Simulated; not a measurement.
The calculation used DFT PBE, scalar-relativistic, plane waves, PAW. All cells share a 420 eV cutoff and Γ-centred k meshes spaced at most about 0.3 Å⁻¹ (about 0.25 or finer for metals, 2π included). No spin polarisation.

All energies are static (0 K, no zero-point motion).

**Question.** Order these relaxed structures of CsSc2 by energy, lowest first, with the energy over the lowest of them.
A. Space group I4/mmm (No. 139), tetragonal, a = 3.538 Å, c = 17.996 Å. Cs is surrounded by 4 Cs at 3.54 Å, 8 Sc at 4.33 Å and 4 Cs at 5.00 Å; Sc has 4 Sc at 3.16 Å, 4 Sc at 3.54 Å and 4 Cs at 4.33 Å.
B. Space group P6/mmm (No. 191), hexagonal, a = 6.061 Å, c = 3.348 Å. Cs has 2 Cs at 3.35 Å and 12 Sc at 3.88 Å; Sc has 5 Sc at 3.35–3.50 Å and 6 Cs at 3.88 Å.

**Answer.** A (0 meV/atom), B (368 meV/atom). Counting all near atoms (those within 1.25 times the shortest distance at each site; a plus sign parts nearer from farther groups): A has Cs 4+8, Sc 4+4; B has Cs 2+12, Sc 5+6. Both come from invented guesses. Even the lowest of the cells shown lies +0.59 eV/atom against the elements.

Cells relaxed within their symmetry can be saddle points. Some structure types and database cells were kept out of the candidates from the start, so a known form may be missing.
